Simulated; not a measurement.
## Structures of NaMo$_{3}$: which is lowest?

Plane-wave DFT with scalar-relativistic PAW potentials, cutoff 420 eV, Γ-centred meshes chosen by cell and gap, Gaussian smearing with energies taken to zero width. Every cell was relaxed (cell and atoms) in a run of its own, within the symmetry of its start. Functional: PBE.

Relaxed structures (starts from databases or built by putting these elements on another compound's sites):
A. R-3c, 8 atoms in the computed cell, a = 6.968 Å, c = 9.498 Å; sites (symmetry × multiplicity) Na -3. × 6, Mo .2 × 18; start: built
B. Pm-3m, 4 atoms in the computed cell, a = 4.034 Å; sites (symmetry × multiplicity) Na m-3m × 1, Mo 4/mm.m × 3; start: built

Task: Rank them by energy. Could pressure change the order?

Result:
| structure | group | E − E(lowest) (meV/atom) | V (Å³/atom) | gap on mesh (eV) |
| --- | --- | --- | --- | --- |
| A | R-3c | 0.0 | 16.64 | 0.00 |
| B | Pm-3m | 97 | 16.42 | 0.00 |

A is lowest, 97 meV/atom under B. The two lowest differ in volume by under 3 %, too little for a first-order estimate of what pressure does to that pair (other pairs aren't weighed here); with rigid cells even 3 % in favour of the higher one would need about 31 GPa. Other structures may lie lower than all of these, and vibrations aren't counted.

Of two timed runs behind this (PBE cell relaxation; inputs of 4 to 8 atoms), the shorter needed 37 s of wall time and the longer 70 s, on one thread of Arm Neoverse V2. Launch command: `dft run input.yaml --threads 1 --pin off --max-ram 2560MiB --backend cpu --events-out ev --progress --plain --runs-dir out`. The hosts were shared, and the program was a development build.
